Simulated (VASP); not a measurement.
# Sr: density of states

Sr, Fm-3m (no. 225), 1 atom in the cell. RPBE; PAW potentials Sr_sv (PBE set).

What the run is for: density of states.

## Input

INCAR.step1:
```
SYSTEM = Sr
  GGA = RP
  ISMEAR = 1
  SIGMA = 0.1
  LWAVE = .False.
  LCHARG = .True.
  NBANDS = 19
  PREC = Accurate
  LASPH = .True.
  LREAL = .False.
  ALGO = Normal
  EDIFF = 1E-6
  NELM = 120
  GGA_COMPAT = .False.
  ENCUT = 460
```

INCAR.step2, as INCAR.step1 but for:
```
- ISMEAR = 1
- SIGMA = 0.1
- LCHARG = .True.
+ ISMEAR = -5
+ LCHARG = .False.
+ NEDOS = 4001
+ LORBIT = 11
+ EMIN = -15.418
+ EMAX = 9.582
+ ICHARG = 11
```

KPOINTS.step1:
```
k-points
0
Gamma
  9 9 9
```

KPOINTS.step2:
```
Automatic mesh
0
Gamma
  18 18 18
  0 0 0
```

POSCAR:
```
Sr
1.0
    0.0000000000      3.0423500000      3.0423500000
    3.0423500000      0.0000000000      3.0423500000
    3.0423500000      3.0423500000      0.0000000000
Sr
1
Direct
    0.0000000000      0.0000000000      0.0000000000
```

Commands (each step's output is kept before the next begins):
```
cat potpaw_PBE.64/Sr_sv/POTCAR > POTCAR
cp INCAR.step1 INCAR
cp KPOINTS.step1 KPOINTS
mpirun -np 1 vasp_std > vasp.out
cp INCAR.step2 INCAR
cp KPOINTS.step2 KPOINTS
mpirun -np 1 vasp_std > vasp.out
```

## Result

- States at the Fermi level (1/eV/atom): 1.551
- Gap on the mesh (eV): 0.000
- Fermi level (eV): 1.623

VASP 6.6.1 took 57 s on 1 core (AMD EPYC 9R45 (Zen 5)), a shared host.
